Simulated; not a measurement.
**Trial structures of BeZn2Se3: starts and ends**

Computed with DFT PBE, scalar-relativistic, plane waves, PAW. Settings: cutoff 420 eV, Γ-centred meshes spaced at most about 0.3 Å⁻¹, and about 0.25 Å⁻¹ or finer for metals (2π included), Gaussian smearing. No spin polarisation in the final relaxations.

Each guess was relaxed in cell and atoms at zero pressure, within the symmetry of its start. All energies are static (0 K, no zero-point motion). Coordination counts Se atoms around Be and Zn (those within 1.25 times the shortest such distance or 1.15 times the sum of covalent radii; a plus sign parts nearer from farther groups; the shortest distance is added where it is long for a bond).

```
guess      made from  start group  V start (Å³/atom)  end group  V end (Å³/atom)  coordination at the end  gap on mesh (eV)  E over the lowest end (meV/atom)
    1    random cell       P6/mmm               24.0     P6/mmm             28.8    Be 6 from 2.7 Å, Zn 1                 0                               278
    2    random cell       P6/mmm               20.2          ?                ?                        ?                 ?                                 ?
    3   GdCo3B2 type       P6/mmm               17.7     P6/mmm             24.8   Be 12 from 4.1 Å, Zn 6                 0                               309
    4    random cell         Fmmm               21.2       Fmmm             45.0               Be 2, Zn 1              0.61                                 0
    5   SmB2Ir3 type       P6/mmm               19.3     P6/mmm             23.1   Be 12 from 3.8 Å, Zn 6                 0                               388
    6   CsAu3S2 type        P-3m1               21.3     P6/mmm             24.6   Be 12 from 4.1 Å, Zn 6                 0                               316
    7  Li3MnAs2 type        P-4m2               23.0      P-4m2             20.8    Be 2 from 2.6 Å, Zn 6                 0                                73
```

Guess 2 as it starts:

```cif
data_structure
_symmetry_space_group_name_H-M 'P6/mmm'
_symmetry_Int_Tables_number 191
_cell_length_a 6.1085
_cell_length_b 6.1085
_cell_length_c 3.7452
_cell_angle_alpha 90.000
_cell_angle_beta 90.000
_cell_angle_gamma 120.000
_cell_volume 121.02
loop_
_atom_site_label
_atom_site_type_symbol
_atom_site_symmetry_multiplicity
_atom_site_Wyckoff_symbol
_atom_site_fract_x
_atom_site_fract_y
_atom_site_fract_z
_atom_site_occupancy
Be1 Be 1 a 0.00000 0.00000 0.00000 1
Zn1 Zn 2 c 0.33333 0.66667 0.00000 1
Se1 Se 3 f 0.50000 0.00000 0.00000 1
```

Task: Predict the end of this guess and its energy over the lowest end.

Result: It ends in space group P6/mmm (No. 191), with a = 8.535 Å, c = 2.746 Å, 28.9 Å³/atom and no gap. It lies 295 meV/atom over the lowest end, above guess 1 and below guess 3. Counting Se atoms around Be and Zn, this end has Be 6+12 from 4.3 Å, Zn 3 and the lowest (guess 4) has Be 2, Zn 1.

Space group P6/mmm (No. 191). a = 8.535 Å, b = 8.535 Å, c = 2.746 Å, α = 90.00°, β = 90.00°, γ = 120.00°
```csv
atom,site,symmetry,x,y,z
Be,1a,6/mmm,0.0000,0.0000,0.0000
Zn,2c,-6m2,0.3333,0.6667,0.0000
Se,3f,mmm,0.5000,0.0000,0.0000
```

Energies over the elements count from the elements' standard structures at the same level, with no fitted energy shifts.

Task: Is the lowest end bound against the elements?

Result: No: its formation energy is +0.167 eV/atom. The separate elements lie lower, so it is unstable against them.

For metals, differences of a few meV/atom aren't resolved. Weakly bound directions are ill-defined at this level, which has no dispersion term (Fmmm), and this can change margins and order among such cells. Kohn–Sham gaps at this level usually fall short of measured ones. A magnetic state wasn't ruled out in cells without spin, among them P6/mmm at 28.8 Å³/atom, P6/mmm at 28.9 Å³/atom, P6/mmm at 24.6 Å³/atom, P6/mmm at 23.1 Å³/atom. The reference form of Se is held partly by dispersion forces, which this level lacks. Cells relaxed within their symmetry can be saddle points. A lower structure may well exist outside this small set. Some candidate types were left out of the draw beforehand, so a known form may be missing.

Run times: 7 of the runs behind this (PBE cell relaxation; inputs of 6 atoms) took 71 s to 5.1 min of wall time each (median 2 min), on one thread of Intel Xeon at 2.7 GHz. Launch command: `dft run input.yaml --threads 1 --pin off --max-ram 2560MiB --backend cpu --events-out ev --progress --plain --runs-dir out`. The hosts were shared, so the times are rough. The program was a development build.
